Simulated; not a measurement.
Level of theory: DFT, PBE, scalar-relativistic, no spin polarisation; plane waves to 420 eV with PAW datasets, 10×10×10 k-mesh, Gaussian smearing of 0.05 eV; PAW files: the program's generated set soft_2.

A compound NaScX2 has these computed properties.

- Space group: R-3m (No. 166)
- Conventional cell: a = 3.941 Å, b = 3.941 Å, c = 20.885 Å, α = 90.00°, β = 90.00°, γ = 120.00°
- Volume: 23.41 Å³/atom
- Band gap: 1.29 eV
- Smallest direct gap: 1.93 eV
- Bader charges: Na 0.84; Sc 1.74; X -1.29 e
- Formation energy from the elements (0 K, uncorrected): -1.59 eV/atom
- Bulk modulus (Birch–Murnaghan): 43 GPa
- Pressure derivative B0′: 4.5

Sites: Na on 3b, Sc on 3a, X on 6c.

Q: Which element is X?
A. Ge
B. Br
C. Se
D. As

A: C. X is Se, so the compound is NaScSe2.

The compound is reported in the structure type of the start.

Kohn–Sham gaps of semilocal functionals lie under measured ones, often by a third or more.

Timing: 8 of the runs behind this (inputs of 4 atoms) took 35 to 52 s of wall time each (median 37 s), on 2 threads of Arm Neoverse V2. The hosts were shared, so the times are rough. The program was a development build.
